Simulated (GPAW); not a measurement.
NiSe2:

```xyz
3
Lattice="0.0000 2.9480 2.9480 2.9480 0.0000 2.9480 2.9480 2.9480 0.0000" Properties=species:S:1:pos:R:3 pbc="T T T"
Ni    0.0000    0.0000    0.0000
Se    1.4740    1.4740    1.4740
Se    4.4220    4.4220    4.4220
```

The cell comes from a database or a generator and needn't be the stable form of this composition.

Base run:

```yaml
Program: GPAW 26.7.0
Functional: PBE
Potentials_or_basis: GPAW PAW data sets (gpaw-data 1.2.1)
Cutoff: 600 eV
Basis: pw
k_mesh: 6 × 6 × 6
Occupations: gaussian, width 0.05 eV
Spin: no spin polarisation
Hubbard_terms: Ni d U = 8 eV
```

Its results: pressure 5.8 GPa.

Problem. The run is repeated on the same cell with these changes: spin from no spin polarisation to collinear spin, ferromagnetic start; fixed moment from none to 3 μB. What comes out?

Solution. Pressure 18.4 GPa; site moments Ni +1.57; Se +0.39 μB.

Caveats: the stock nickel data set gives pressures a few GPa off other programs; U without spin polarisation on a metal has little footing (some runs); the total moment is fixed, so each spin has its own Fermi level (some runs); a cell with one magnetic atom can't hold antiferromagnetic order, which such compounds often take (some runs).

Timing: of two timed runs behind this (PBE+U single point; inputs of 3 atoms), the shorter took 11 s of wall time and the longer 26 s, on one thread of Intel Xeon 6975P-C (Granite Rapids). The hosts were shared with other jobs, which can slow a run.
